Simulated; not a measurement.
RuN:

```
Ru N
1.0
     0.00000    2.25483    2.25483
     2.25483    0.00000    2.25483
     2.25483    2.25483    0.00000
Ru N
1 1
Cartesian
  2.2548 2.2548 2.2548
  0.0000 0.0000 0.0000
```

The cell comes from a database or a generator and needn't be the stable form of this composition.

| Property | Result |
| --- | --- |
| Program | unnamed code |
| Task | single point |
| Functional | PBE |
| Potentials or basis | built-in PAW |
| Cutoff | 420 eV (not typed: the program's choice for these potentials) |
| k mesh | 10 × 10 × 10 |
| Occupations | fermi-dirac, width 0.05 eV |
| Spin | no spin polarisation |

On this cell: pressure -30.3 GPa; largest force zero by symmetry; band gap on the k mesh none (metal or under the smearing width).

The same run follows on a disturbed copy (atoms moved at random, drawn with an rms of 0.05 Å):

```xyz
2
Lattice="0.0000 2.2548 2.2548 2.2548 0.0000 2.2548 2.2548 2.2548 0.0000" Properties=species:S:1:pos:R:3 pbc="T T T"
Ru    2.2329    2.2669    2.2451
N     0.0193    0.0130    0.0307
```

Question: What changes?

Answer: The energy (extrapolated to zero smearing) moves by -6.9 meV/atom; pressure -30.1 GPa; largest force 0.505 eV/Å; band gap on the k mesh none (metal or under the smearing width).

Forces in eV/Å, atoms in the order of the input:
```
Ru  -0.361 -0.008 -0.353
N    0.361  0.008  0.353
```

The energy falls, though the first cell shows no forces: that form is unstable against this distortion, unless noise or another electronic state is at work.

Caveats: the pressure on the cell as given is tens of GPa (some runs); the cell as given lies far from equilibrium (some runs).

Cost: of two timed runs behind this (PBE single point; inputs of 2 atoms), the shorter took 0.79 s of wall time and the longer 8 s, on one thread of Intel Xeon at 2.3 GHz. Launch command: `dft run input.yaml --threads 1 --pin off --max-ram 3584MiB --backend cpu --events-out ev --progress --plain --runs-dir out`. The hosts were shared with other jobs. The program was a development build.
